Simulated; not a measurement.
# Si$_{2}$TeO$_{6}$: short dynamics, then relaxation

A packing of 18 atoms, thrown in at random and pushed apart as soft spheres with like charges further apart (12 O, 4 Si, 2 Te) went through Langevin stages in a fixed cell of 15.33 Å³/atom, at one k point, without spin and with a Fermi–Dirac width of kT (0.05 eV at least). Method: DFT PBE, scalar-relativistic, plane waves, PAW.

| thermostat (K) | duration (fs) | friction (1/fs) | cutoff (eV) | mean T (K) | mean P (GPa) | mean square displacement (Å²) |
| --- | --- | --- | --- | --- | --- | --- |
| 3400 | 48 | 0.030 | 320 | 5662 | 7.8 | 0.72 |
| 3400 | 500 | 0.030 | 420 | 3668 | 3.5 | 3.60 |
| 2450 | 500 | 0.030 | 420 | 2145 | 1.5 | 0.69 |
| 1360 | 500 | 0.030 | 420 | 1224 | -2.5 | 0.37 |
| 300 | 500 | 0.030 | 420 | 315 | -1.3 | 0.27 |

Means run over the second half of a stage; pressure includes the kinetic part; displacements count from the stage's start, the atoms' common shift taken off.

Cell and atoms were then relaxed on coarser meshes and computed once more: Settings: cutoff 420 eV, Γ-centred mesh 4×4×4 on the computed 18-atom cell, Gaussian smearing of 0.02 eV; no spin polarisation.

What structure is left?

One draw of many: 14.55 Å³/atom with a gap on the mesh of 3.53 eV, 2.07 eV/atom below the elements' standard states (static lattices, no corrections for gases) (a random packing after short dynamics, relaxed).

Counting as bonded all pairs within 1.2 times the summed covalent radii:

```json
{"atom → neighbour": "O → Si", "mean count": "1.33", "mean length (Å)": "1.64", "spread (Å)": "0.01"}
{"atom → neighbour": "O → Te", "mean count": "0.67", "mean length (Å)": "2.03", "spread (Å)": "0.12"}
{"atom → neighbour": "Si → O", "mean count": "4.00", "mean length (Å)": "1.64", "spread (Å)": "0.01"}
{"atom → neighbour": "Te → O", "mean count": "4.00", "mean length (Å)": "2.03", "spread (Å)": "0.12"}
```

Angles between all pairs of such bonds at an atom (mean ± spread): 138 ± 15° at O, 110 ± 3° at Si, 102 ± 29° at Te.

```
CELL_PARAMETERS angstrom
7.04236 -0.51445 -0.56103
-0.48884 5.49625 0.10352
-0.51530 0.13339 6.85345
ATOMIC_POSITIONS crystal
Te 0.00355 0.63468 0.63512
Te 0.29476 0.18263 0.91894
O 0.61242 0.56028 0.15482
O 0.92835 0.44441 0.39485
O 0.28402 0.99897 0.62696
O 0.02193 0.03716 0.88685
O 0.82662 0.42753 0.78991
O 0.21508 0.48127 0.72630
O 0.76037 0.15395 0.10273
O 0.33204 0.86718 0.07062
O 0.44623 0.70673 0.43152
O 0.24361 0.38455 0.14279
O 0.57531 0.18417 0.40766
O 0.65660 0.95772 0.74478
Si 0.71846 0.33752 0.26643
Si 0.81827 0.14766 0.88273
Si 0.48444 0.96398 0.55146
Si 0.40269 0.63474 0.19725
```

Spin-orbit coupling is left out, which matters for the bands of heavy elements.

Cost: 6 runs of about 34 core-minutes in all (earlier runs that led there not counted), on Arm Neoverse V1 (shared hosts).